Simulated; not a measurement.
**Thickness series of a NiSi2/ZnS/NiSi2 junction**

How fast does the current through NiSi2/ZnS/NiSi2 fall with each added layer? Both electrodes are NiSi2 fluorite(111); the barrier is ZnS wurtzite(0001) (whole bilayers). In the first transport cell, after relaxation, the nearest pair of electrode and barrier is Si–S at 2.32 Å, along the normal, at the lower face and Si–Zn at 2.48 Å, along the normal, at the upper one. All share a net of side 3.84 Å, which strains the lower electrode by +0.0 % and the barrier by -0.3 %, against typed lattice constants near PBE's. The first steps treat the bulk electrodes alone.

Program: an electronic-structure code. Level of theory: PBE DFT, plane waves, PAW files, in the first sound run; inputs show where later runs differ. Results are calculated unless marked as measured.

## Step 1: The structure

It takes space group Fm-3m (No. 225, cubic). The conventional cell has a = 5.430 Å, b = 5.430 Å, c = 5.430 Å, α = 90.00°, β = 90.00°, γ = 90.00°. Nearest to Si lie 4 Ni at 2.35 Å. Ni has 8 Si at 2.35 Å nearest. Farther neighbours are not listed.

## Step 2: Layer spacing of the electrode

The electrode is held to the junction's net and relaxed along the normal; its spacing is used for the ideal lead layers.

Input file input.yaml:

```yaml
crystal:
  lattice:
    - [3.84, 0.0, 0.0]
    - [-1.92, 3.3255375505, 0.0]
    - [0.0, 0.0, 9.4043325761]
  atoms:
    - { symbol: Si, position: [0.0, 0.0, 0.0] }
    - { symbol: Ni, position: [0.3333333333, 0.6666666667, 0.0833333333] }
    - { symbol: Si, position: [0.6666666667, 0.3333333333, 0.1666666667] }
    - { symbol: Si, position: [0.3333333333, 0.6666666667, 0.3333333333] }
    - { symbol: Ni, position: [0.6666666667, 0.3333333333, 0.4166666667] }
    - { symbol: Si, position: [0.0, 0.0, 0.5] }
    - { symbol: Si, position: [0.6666666667, 0.3333333333, 0.6666666667] }
    - { symbol: Ni, position: [0.0, 0.0, 0.75] }
    - { symbol: Si, position: [0.3333333333, 0.6666666667, 0.8333333333] }
kpoints:
  mp_grid: { grid: [12, 12, 3] }
scf:
  occupations: { method: fermi_dirac, width: 0.1 }
  max_iter: 150
hamiltonian:
  xc: pbe
relax:
  f_tol: 0.01
  max_steps: 40
  cell: { fix: [a, b, angles] }
```

Started as:

```sh
$ dft run input.yaml --threads 8 --pin off --max-ram 24576MiB --backend cpu --events-out ev --progress --plain --runs-dir out
```

Numbers of over 12 decimals in the logs are rounded to 6 here.

The log of the run:

```text
Engine: dft, aarch64-unknown-linux-gnu
Pseudopotentials: kind: paw
Pseudopotential: Si, paw, valence charge 4, recommended cutoff 420 eV (normal), Si.paw
Pseudopotential: Ni, paw, valence charge 18, recommended cutoff 420 eV (normal), Ni.paw
Functional definition: PBE
  parameter kappa = 0.804
  parameter beta = 0.066725
  exchange = pbe_x(kappa = kappa, mu = beta*pi^2/3)
  correlation = pbe_c(beta = beta)
Crystal: 9 atoms, lattice volume = 120.094 Å³
Basis set: ecut = 420 eV, 2287 PW (Γ), exchange–correlation on 54×54×128 points (8 copies of the dense FFT grid, shifted against one another)
Bands: 48, of which v1, the nominal top of the filled ones, is band 39 counted from 1 (38 counted from 0)
Symmetry: 36 space group operations
Space group: R-3m (ITA 166), of the structure as read, at distance tolerance 4.9e-5 Å
k-points: 50 of 432
Non-local potential: Si, projectors of the file, l = 0: 2, l = 1: 2, l = 2: 2
Non-local potential: Ni, projectors of the file, l = 0: 3, l = 1: 2, l = 2: 3, l = 3: 1
PAW form: soft (Blöchl's): semilocal exchange-correlation on the pseudo side does not see the compensation charge
PAW one-centre angular grid: Si, 110 points (default); XC on 64 Gauss nodes
PAW one-centre angular grid: Ni, 590 points (default); XC on 64 Gauss nodes
Initial density: superposition of atomic densities (neutral atoms: chi_scale 0, normalization atom), corrected by the library's trained network
Initial wavefunctions: pseudopotential atomic-orbital guess
Functional: x = pbe(κ = 0.804, μ = 0.219515), c = pbe(β = 0.066725)
SCF iter   1: F=—  HF=-21337.252619 eV  |F-HF|=—  |Δ(HF+E_count)|=         —  Δρ=1.04e-2  dr2=9.32e-2  ethr=1.77e-3  ⟨swp⟩=7.7  Hψ=10336  notcnv=0  defer=3
preconditioner: auto → Kerker (q_TF=auto, 2.539 Å⁻¹)  [metal: Δε(μ)=0.023 eV  Ē_g=7.331 eV  σ=0.100 eV  W_gap=0.06  n_scr=36 (ndim 8)  ℏωp=24.9 eV  f_vac=0.000  D(μ)=2.76/eV (n_scr^D=24)]
SCF iter   2: F=—  HF=-21337.243996 eV  |F-HF|=—  |Δ(HF+E_count)|=   8.62e-3  Δρ=4.22e-3  dr2=1.86e-2  ethr=1.19e-4  ⟨swp⟩=2.0  Hψ=3009  notcnv=0  defer=3
SCF iter   3: F=—  HF=-21337.242060 eV  |F-HF|=—  |Δ(HF+E_count)|=   1.94e-3  Δρ=5.38e-4  dr2=2.74e-4  ethr=2.38e-5  ⟨swp⟩=1.3  Hψ=2550  notcnv=0  defer=4
SCF iter   4: F=—  HF=-21337.242213 eV  |F-HF|=—  |Δ(HF+E_count)|=   1.53e-4  Δρ=1.99e-4  dr2=6.31e-5  ethr=3.51e-7  ⟨swp⟩=2.0  Hψ=4313  notcnv=0  defer=4
SCF iter   5: F=—  HF=-21337.242202 eV  |F-HF|=—  |Δ(HF+E_count)|=   1.09e-5  Δρ=2.08e-4  dr2=3.77e-5  ethr=8.09e-8  ⟨swp⟩=2.0  Hψ=3744  notcnv=0  defer=4
SCF iter   6: F=—  HF=-21337.242205 eV  |F-HF|=—  |Δ(HF+E_count)|=   2.70e-6  Δρ=7.04e-5  dr2=5.37e-6  ethr=4.83e-8  ⟨swp⟩=2.0  Hψ=3339  notcnv=0  defer=4
SCF iter   7: F=—  HF=-21337.242206 eV  |F-HF|=—  |Δ(HF+E_count)|=   1.71e-6  Δρ=1.18e-5  dr2=2.37e-7  ethr=6.88e-9  ⟨swp⟩=2.0  Hψ=3258  notcnv=0  defer=4
SCF iter   8: F=-21337.242207 eV  HF=-21337.242207 eV  |F-HF|=2.51e-9  |Δ(HF+E_count)|=   1.48e-7  Δρ=2.72e-6  dr2=1.45e-8  ethr=1.28e-10  ⟨swp⟩=4.1  Hψ=8498  notcnv=0
SCF 1 converged in 8 iterations: F = -21337.242207 eV  dr2 = 1.45e-8
  greatest PAW one-centre occupation: 1.000 electrons in one spin orbital (limit 2), on the Ni atom at site 7 (counted from 0), in its partial waves of l = 1
relax step   1: F+E_penalty+E_count = -21337.24220659 eV  Δ(F+E_penalty+E_count) = +0.000e0 eV  max|allowed force component| = 3.279e-2 eV/Å  Δτ_max = 0.0000 Å  P = +1.161 GPa  Ω = 120.094 Å³  fix = [a, b, alpha, beta, gamma]  reactions: a +0.713, b +0.713 GPa  (8 SCF iters, dr2 threshold 1.00e-7 eV, accepted)
Crystal: 9 atoms, lattice volume = 120.669 Å³
Basis set: ecut = 420 eV, 2323 PW (Γ), exchange–correlation on 54×54×128 points (8 copies of the dense FFT grid, shifted against one another)
Initial density: handed on by an earlier stage of this run
Initial wavefunctions: those handed on with the density
iter 1 solved again at ethr=9.69e-7 eV; its pass at ethr=3.10e-3 eV (dr2=7.56e-4 eV) is discarded
SCF iter   1: F=—  HF=-21337.248298 eV  |F-HF|=—  |Δ(HF+E_count)|=         —  Δρ=9.92e-4  dr2=6.29e-4  ethr=9.69e-7  ⟨swp⟩=2.2  Hψ=11006  notcnv=0
preconditioner: auto → Kerker (q_TF=auto, 2.537 Å⁻¹)  [metal: Δε(μ)=0.019 eV  Ē_g=7.325 eV  σ=0.100 eV  W_gap=0.05  n_scr=36 (ndim 8)  ℏωp=24.8 eV  f_vac=0.002  D(μ)=2.71/eV (n_scr^D=24)]
SCF iter   2: F=—  HF=-21337.248177 eV  |F-HF|=—  |Δ(HF+E_count)|=   1.22e-4  Δρ=4.06e-4  dr2=1.28e-4  ethr=8.07e-7  ⟨swp⟩=1.1  Hψ=2476  notcnv=0
SCF iter   3: F=—  HF=-21337.248158 eV  |F-HF|=—  |Δ(HF+E_count)|=   1.81e-5  Δρ=1.87e-4  dr2=3.25e-5  ethr=1.64e-7  ⟨swp⟩=1.0  Hψ=2418  notcnv=0
SCF iter   4: F=—  HF=-21337.248156 eV  |F-HF|=—  |Δ(HF+E_count)|=   2.19e-6  Δρ=9.12e-5  dr2=9.64e-6  ethr=4.16e-8  ⟨swp⟩=2.2  Hψ=3490  notcnv=0
iter 5 did not close the SCF: its close was put off for the readings that it lacked (scf_convergence_deferred on its scf_iter line)
SCF iter   5: F=-21337.248157 eV  HF=-21337.248157 eV  |F-HF|=4.11e-8  |Δ(HF+E_count)|=   2.76e-7  Δρ=1.64e-5  dr2=4.60e-7  ethr=1.24e-8  ⟨swp⟩=1.8  Hψ=3152  notcnv=0
SCF iter   6: F=-21337.248157 eV  HF=-21337.248157 eV  |F-HF|=4.27e-9  |Δ(HF+E_count)|=   1.93e-7  Δρ=7.10e-6  dr2=5.71e-8  ethr=5.90e-10  ⟨swp⟩=2.9  Hψ=8811  notcnv=0
SCF 2 converged in 6 iterations: F = -21337.248157 eV  dr2 = 5.71e-8
relax step   2: F+E_penalty+E_count = -21337.24815675 eV  Δ(F+E_penalty+E_count) = -5.950e-3 eV  max|allowed force component| = 1.990e-2 eV/Å  Δτ_max = 0.0049 Å  P = +0.465 GPa  Ω = 120.669 Å³  energy of the carried Pulay correction = -1.587e-4 eV  fix = [a, b, alpha, beta, gamma]  reactions: a +0.236, b +0.236 GPa  (6 SCF iters, dr2 threshold 9.00e-7 eV, accepted)
Crystal: 9 atoms, lattice volume = 121.165 Å³
Basis set: ecut = 420 eV, 2335 PW (Γ), exchange–correlation on 54×54×128 points (8 copies of the dense FFT grid, shifted against one another)
iter 1 solved again at ethr=7.64e-7 eV; its pass at ethr=3.10e-3 eV (dr2=5.96e-4 eV) is discarded
SCF iter   1: F=—  HF=-21337.249874 eV  |F-HF|=—  |Δ(HF+E_count)|=         —  Δρ=8.74e-4  dr2=4.76e-4  ethr=7.64e-7  ⟨swp⟩=2.2  Hψ=10989  notcnv=0
preconditioner: auto → Kerker (q_TF=auto, 2.535 Å⁻¹)  [metal: Δε(μ)=0.044 eV  Ē_g=7.297 eV  σ=0.100 eV  W_gap=0.11  n_scr=36 (ndim 8)  ℏωp=24.8 eV  f_vac=0.002  D(μ)=2.69/eV (n_scr^D=24)]
SCF iter   2: F=—  HF=-21337.249773 eV  |F-HF|=—  |Δ(HF+E_count)|=   1.00e-4  Δρ=3.63e-4  dr2=1.00e-4  ethr=6.10e-7  ⟨swp⟩=1.1  Hψ=2476  notcnv=0
SCF iter   3: F=—  HF=-21337.249762 eV  |F-HF|=—  |Δ(HF+E_count)|=   1.17e-5  Δρ=1.65e-4  dr2=2.56e-5  ethr=1.29e-7  ⟨swp⟩=1.0  Hψ=2400  notcnv=0
SCF iter   4: F=—  HF=-21337.249760 eV  |F-HF|=—  |Δ(HF+E_count)|=   1.19e-6  Δρ=8.16e-5  dr2=7.75e-6  ethr=3.29e-8  ⟨swp⟩=2.2  Hψ=3626  notcnv=0
iter 5 did not close the SCF: its close was put off for the readings that it lacked (scf_convergence_deferred on its scf_iter line)
SCF iter   5: F=-21337.249761 eV  HF=-21337.249761 eV  |F-HF|=3.74e-8  |Δ(HF+E_count)|=   2.67e-7  Δρ=1.50e-5  dr2=3.75e-7  ethr=9.94e-9  ⟨swp⟩=1.8  Hψ=3233  notcnv=0
SCF iter   6: F=-21337.249761 eV  HF=-21337.249761 eV  |F-HF|=5.89e-10  |Δ(HF+E_count)|=   1.63e-7  Δρ=7.01e-6  dr2=5.41e-8  ethr=4.80e-10  ⟨swp⟩=2.8  Hψ=8613  notcnv=0
SCF 3 converged in 6 iterations: F = -21337.249761 eV  dr2 = 5.41e-8
relax step   3: F+E_penalty+E_count = -21337.24976079 eV  Δ(F+E_penalty+E_count) = -1.604e-3 eV  max|allowed force component| = 1.782e-3 eV/Å  Δτ_max = 0.0049 Å  P = -0.119 GPa  Ω = 121.165 Å³  energy of the carried Pulay correction = -2.952e-4 eV  fix = [a, b, alpha, beta, gamma]  reactions: a -0.178, b -0.178 GPa  (6 SCF iters, dr2 threshold 9.00e-7 eV, accepted)
Initial wavefunctions: pseudopotential atomic-orbital guess (no wavefunctions were taken with the density)
iter 1 solved again at ethr=3.71e-6 eV; its pass at ethr=3.10e-3 eV (dr2=2.90e-3 eV) is discarded
SCF iter   1: F=—  HF=-21337.249891 eV  |F-HF|=—  |Δ(HF+E_count)|=         —  Δρ=2.01e-4  dr2=1.08e-6  ethr=3.71e-6  ⟨swp⟩=2.8  Hψ=15269  notcnv=0
eigensolver tolerance schedule: the retry pair's looser diagonalisation over-reported the residual by 2694.23 of it (diagonalisation noise at an unbounded share of the residual, at the tolerance the schedule requests for it); recorded, not acted on — ethr = c·dr2/N_el stays at c = 1.0e-1
SCF iter   2: F=—  HF=-21337.250017 eV  |F-HF|=—  |Δ(HF+E_count)|=   1.26e-4  Δρ=1.02e-4  dr2=2.88e-7  ethr=1.38e-9  ⟨swp⟩=2.9  Hψ=4945  notcnv=0
SCF iter   3: F=—  HF=-21337.250077 eV  |F-HF|=—  |Δ(HF+E_count)|=   6.02e-5  Δρ=4.06e-6  dr2=1.60e-8  ethr=3.70e-10  ⟨swp⟩=1.0  Hψ=2404  notcnv=0
SCF iter   4: F=—  HF=-21337.250077 eV  |F-HF|=—  |Δ(HF+E_count)|=   4.96e-9  Δρ=1.12e-6  dr2=2.63e-9  ethr=2.05e-11  ⟨swp⟩=2.3  Hψ=3188  notcnv=0
SCF iter   5: F=—  HF=-21337.250077 eV  |F-HF|=—  |Δ(HF+E_count)|=   1.53e-9  Δρ=5.21e-7  dr2=5.92e-10  ethr=3.37e-12  ⟨swp⟩=2.1  Hψ=3517  notcnv=0
SCF iter   6: F=-21337.250077 eV  HF=-21337.250077 eV  |F-HF|=0.00e0  |Δ(HF+E_count)|=  4.84e-10  Δρ=7.17e-8  dr2=5.52e-12  ethr=1.00e-12  ⟨swp⟩=3.1  Hψ=9688  notcnv=0
SCF 4 converged in 6 iterations: F = -21337.250077 eV  dr2 = 5.52e-12
relax step   4: F+E_penalty+E_count = -21337.25007692 eV  Δ(F+E_penalty+E_count) = -3.161e-4 eV  max|allowed force component| = 1.819e-3 eV/Å  Δτ_max = 0.0000 Å  P = -0.118 GPa  Ω = 121.165 Å³  fix = [a, b, alpha, beta, gamma]  reactions: a -0.178, b -0.178 GPa  stress off target by 2.65e-3 GPa on what of the cell is left free  SCF on the basis re-selected at this cell (its energy is not comparable with the rows above)  (6 SCF iters)
basis re-selected at this cell: Δ(F+E_penalty+E_count) = -3.161e-4 eV, ΔP = +0.001 GPa vs the last step (what re-selecting the basis moved, of the pressure what is left beyond the Pulay correction that the steps carried, after the strain that the cell walked since its last selection, with what the two solves' SCF thresholds leave and, on support functions, any second-order correction that the steps lacked; it is no m [...]
SCF converged after 6 iterations
Free energy (F): -21337.250077 eV
Harris-Foulkes:  -21337.250077 eV  (|F-HF|=0.00e0)
Internal energy: -21337.161385 eV  (E = F + TS)
E sigma→0 (E₀):  -21337.205731 eV
Entropy (-TS):   -0.088692 eV (-9.855 meV/atom)
Fermi energy:    12.854145 eV
--- Per-component energies (eV) ---
  E_band       = -1054.656555
  E_kinetic    = 1107.518586
  E_local      = -14804.914046  (includes V_loc(G=0)·N_el)
  E_nonlocal   = 2038.793478
  E_hartree    = 6399.499186
  E_xc         = -596.351413
  E_vxc        = -623.499591  (∫ρ·V_xc dr)
  E_paw        = -7954.306847  (= ΣΔE_a)
  E_vpaw       = -1571.555131  (= ΣTr[D̂ρ^β])
  E_aug_tail   = 0.001692  (compensation charges beyond the density's cutoff)
  E_ewald      = -7527.402022
  E_smearing   = -0.088692  (= −TS)
  E_closure    = 0.000000  (closes the sum)
  Σ components = -21337.250077   (vs F -21337.250077, Δ=0.00e0)
--- Forces (eV/Å), atoms counted from 1 ---
  atom   1  Si     0.00000000    -0.00000000    -0.00181873
  atom   2  Ni     0.00000000     0.00000000     0.00000000
  atom   3  Si     0.00000000     0.00000000     0.00181873
  atom   4  Si    -0.00000000    -0.00000000    -0.00181873
  atom   5  Ni     0.00000000     0.00000000     0.00000000
  atom   6  Si     0.00000000     0.00000000     0.00181873
  atom   7  Si     0.00000000    -0.00000000    -0.00181873
  atom   8  Ni     0.00000000    -0.00000000     0.00000000
  atom   9  Si    -0.00000000     0.00000000     0.00181873
  max |Σ_I F_I| component: 3.70e-17 eV/Å
--- Stress (GPa, compression-positive) ---
       -0.177885      -0.000000       0.000000
       -0.000000      -0.177885       0.000000
       -0.000000       0.000000       0.002655
  P = ⅓ Tr σ = -0.1177 GPa (-1.177 kbar)
--- Relaxed structure (3 steps of the walk, 3 accepted, 1 SCFs on fresh bases) ---
  F+E_penalty+E_count = -21337.25007692 eV   max|allowed force component| = 1.819e-3 eV/Å   (the final SCF, on the basis selected at the relaxed cell)
  cell:  # Å, volume = 121.1654 Å³
    - [3.840000, 0, 0]
    - [-1.920000, 3.325538, 0]
    - [0, 0, 9.488240]
  atoms:
    - { symbol: Si, position: [0, 0, -0.00103581] }
    - { symbol: Ni, position: [0.333333, 0.666667, 0.083333] }
    - { symbol: Si, position: [0.666667, 0.333333, 0.167702] }
    - { symbol: Si, position: [0.333333, 0.666667, 0.332298] }
    - { symbol: Ni, position: [0.666667, 0.333333, 0.416667] }
    - { symbol: Si, position: [0, 0, 0.501036] }
    - { symbol: Si, position: [0.666667, 0.333333, 0.665631] }
    - { symbol: Ni, position: [0, 0, 0.75] }
    - { symbol: Si, position: [0.333333, 0.666667, 0.834369] }
```

It took 9.7 s on 8 threads of Arm Neoverse V1, shared host; peak memory 0.74 GiB; 71 s of CPU time.

This run has no spin polarisation, although Ni can carry a moment.

The steps of the relaxation:

| step | energy less that of the first step (eV) | largest force component (eV/Å) | pressure (GPa) | volume (Å³) |
| --- | --- | --- | --- | --- |
| 1 | 0.0000 | 0.0328 | 1.16 | 120.09 |
| 2 | -0.0060 | 0.0199 | 0.46 | 120.67 |
| 3 | -0.0076 | 0.0018 | -0.12 | 121.17 |
| 4* | -0.0079 | 0.0018 | -0.12 | 121.17 |

Relaxation steps marked * repeat the geometry before them on a plane-wave basis chosen anew for their cell, so energy and pressure can jump there.

The run keeps the 36 symmetry operations that it works with, so distortions that break them were not tested.

| cell as run | before | after | change |
| --- | --- | --- | --- |
| a (Å) | 3.840 | 3.840 | -0.0 % |
| b (Å) | 3.840 | 3.840 | -0.0 % |
| c (Å) | 9.404 | 9.488 | +0.9 % |
| volume (Å³/atom) | 13.34 | 13.46 | +0.9 % |

This step gave:

```yaml
free_energy: -21337.2501 eV
fermi_energy: 12.85 eV
pressure: -0.1177 GPa
```

The relaxation ends with a largest force component of 0.0018 eV/Å.

(Continued in part 2 of 5.)

[Logs are printed without paths, hosts, clocks, repeated set-up lines and the standing remarks that a program may print on its own settings, such as how far it seeks lower states.]

[Hosts, paths, dates, database ids (printed as entryN), source tags and the programs' standing remarks are cut or masked in the printed files.]
